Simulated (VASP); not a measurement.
The system is AlCl.

```
CELL_PARAMETERS angstrom
0.00000 2.84863 2.84863
2.84863 0.00000 2.84863
2.84863 2.84863 0.00000
ATOMIC_POSITIONS crystal
Al 0.50000 0.50000 0.50000
Cl 0.00000 0.00000 0.00000
```

The cell was built by a generator and needn't be a form met in nature.

```yaml
Program: VASP 6.6.1
Task: relaxation of cell and atoms
Functional: revPBE
Potentials_or_basis: VASP PAW PBE potentials, release 64 (Al, Cl)
Cutoff: 600 eV
k_mesh: 8 × 8 × 8
Occupations: fermi-dirac, width 0.05 eV
Spin: no spin polarisation
```

At the start: pressure 6.8 GPa; volume 23.12 Å³/atom.

Problem. How do energy, volume and symmetry change on relaxing?

Solution. Over 4 steps the energy falls by 116.3 meV/atom and the volume is 29.61 Å³/atom (+28.1 %); space group Fm-3m (No. 225, to 0.05 Å).

Step by step:
```
step  energy change (eV)  largest force (eV/Å)  pressure (GPa)  volume (Å³)
   1              0.0000                0.0000            6.83        46.23
   2             -0.1898                0.0000            2.44        53.14
   3             -0.2316                0.0000            0.31        58.36
   4             -0.2325                0.0000            0.01        59.22
```

Final structure:
```cif
data_structure
_symmetry_space_group_name_H-M 'P 1'
_symmetry_Int_Tables_number 1
_cell_length_a 4.3752
_cell_length_b 4.3752
_cell_length_c 4.3752
_cell_angle_alpha 60.000
_cell_angle_beta 60.000
_cell_angle_gamma 60.000
_cell_volume 59.22
loop_
_atom_site_label
_atom_site_type_symbol
_atom_site_fract_x
_atom_site_fract_y
_atom_site_fract_z
_atom_site_occupancy
Al1 Al 0.50000 0.50000 0.50000 1
Cl1 Cl 0.00000 0.00000 0.00000 1
```

Caveat: the volume moved by over 15 % at a fixed basis, so the end points are rough; the PAW data sets were made with another functional, which shifts forces and pressure a little.

Cost: the revPBE cell relaxation behind this (2 atoms in its input) needed 12 s of wall time on one MPI rank of Intel Xeon 6975P-C (Granite Rapids). Command: `mpirun -np 1 vasp_std > vasp.out`. The host was shared with other jobs.
